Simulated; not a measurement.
## Calculated with an electronic-structure code: BaZrO₃, single run

The command:

```bash
dft run input.yaml --threads 1 --pin off --max-ram 2560MiB --backend cpu --events-out ev --progress --plain --runs-dir out
```

input.yaml:

```yaml
crystal:
  lattice:
    - [4.17769363, 0.00524391, -0.01549164]
    - [0.00524391, 4.26930438, 0.01427811]
    - [-0.01549164, 0.01427811, 4.21179313]
  atoms:
    - { symbol: O, position: [0.024662, 0.522076, 0.481735] }
    - { symbol: O, position: [0.486151, 0.000549, 0.51269] }
    - { symbol: O, position: [0.487582, 0.477441, 0.988143] }
    - { symbol: Ba, position: [0.993078, 0.019706, 0.01314] }
    - { symbol: Zr, position: [0.52711, 0.51248, 0.478143] }
kpoints:
  mp_grid: { grid: [4, 4, 4], shift: [0.0, 0.0, 0.5] }
magnetization:
  spin_polarized: false
scf:
  occupations: { method: fermi_dirac }
hamiltonian:
  pseudopotentials: { kind: paw }
  xc: pbe
  dispersion: d4
basis:
  ecutwfc: 420
output:
  forces: true
  stress: true
  eigenvalues: true
```

Origin of the cell: a known structure type with other elements, at an estimated volume, so it need not be a known compound.

The smearing width isn't typed, so it takes its default of 0.1 eV.

Output (shortened):

```
Pseudopotentials: kind: paw
Pseudopotential: O, paw, valence charge 6, recommended cutoff 420 eV (normal), O.paw
Pseudopotential: Ba, paw, valence charge 10, recommended cutoff 420 eV (normal), Ba.paw
Pseudopotential: Zr, paw, valence charge 12, recommended cutoff 420 eV (normal), Zr.paw
Functional definition: PBE
  exchange = pbe_x(kappa = kappa, mu = beta*pi^2/3)
  correlation = pbe_c(beta = beta)
Crystal: 5 atoms, lattice volume = 75.119 Å³
Basis set: ecut = 420 eV, 1435 PW (Γ), exchange–correlation on 60×60×60 points (8 copies of the dense FFT grid, shifted against one another)
Bands: 25, of which v1, the nominal top of the filled ones, is band 20 counted from 1 (19 counted from 0)
Symmetry: 1 space group operations
Space group: P1 (ITA 1), of the structure as read, at distance tolerance 4.2e-5 Å
[… 7 lines left out …]
Initial density: superposition of atomic densities (neutral atoms: chi_scale 0, normalization atom), corrected by the library's trained network
Functional: x = pbe(κ = 0.804, μ = 0.219515), c = pbe(β = 0.066725)
SCF iter   1: F=—  HF=-11845.430768 eV  Δρ=1.01e-3  dr2=3.58e-4
SCF iter   2: F=—  HF=-11845.430881 eV  Δρ=5.86e-4  dr2=1.42e-4
SCF iter   3: F=—  HF=-11845.431040 eV  Δρ=4.32e-4  dr2=1.02e-4
SCF iter   4: F=—  HF=-11845.431026 eV  Δρ=9.41e-5  dr2=3.05e-6
SCF iter   5: F=—  HF=-11845.431101 eV  Δρ=2.27e-5  dr2=2.31e-7
SCF iter   6: F=-11845.431101 eV  HF=-11845.431101 eV  Δρ=1.25e-5  dr2=9.51e-8
SCF 1 converged in 6 iterations: F = -11845.431101 eV  dr2 = 9.51e-8
SCF converged after 6 iterations
Free energy (F): -11845.431101 eV
Harris-Foulkes:  -11845.431101 eV  (|F-HF|=7.33e-8)
Internal energy: -11845.431101 eV  (E = F + TS)
E sigma→0 (E₀):  -11845.431101 eV
Entropy (-TS):   -0.000000 eV (-0.000 meV/atom)
Fermi energy:    11.287914 eV
--- Per-component energies (eV) ---
  E_band       = -102.218891
  E_kinetic    = 1031.237683
  E_local      = -1960.129569  (includes V_loc(G=0)·N_el)
  E_nonlocal   = 276.018905
  E_hartree    = 693.082858
  E_xc         = -555.540584
  E_vxc        = -614.758203  (∫ρ·V_xc dr)
  E_paw        = -8652.157182  (= ΣΔE_a)
  E_vpaw       = -220.759284  (= ΣTr[D̂ρ^β])
  E_aug_tail   = 0.007348  (compensation charges beyond the density's cutoff)
  E_ewald      = -2676.970422
  E_disp       = -0.980138  (pairwise vdW)
  E_smearing   = -0.000000  (= −TS)
  Σ components = -11845.431101   (vs F -11845.431101, Δ=0.00e0)
--- Forces (eV/Å), atoms counted from 1 ---
  atom   1  O     -1.146652    -0.200758    -0.078442
  atom   2  O      0.646677     0.147742    -0.393630
  atom   3  O      0.617878     0.218456     0.240528
  atom   4  Ba     0.619721    -0.081417    -0.495038
  atom   5  Zr    -0.737628    -0.084031     0.726608
  max |Σ_I F_I| component: 2.58e-5 eV/Å
--- Stress (GPa, compression-positive) ---
        0.683862      -0.311079       0.263475
       -0.311079      -3.418733      -0.325434
        0.263475      -0.325434      -1.662632
  P = ⅓ Tr σ = -1.4658 GPa (-14.658 kbar)
```

The run took 5.5 s on 1 thread of Arm Neoverse V2, with other jobs on the host, peak memory 0.33 GiB, from the program's own first density.
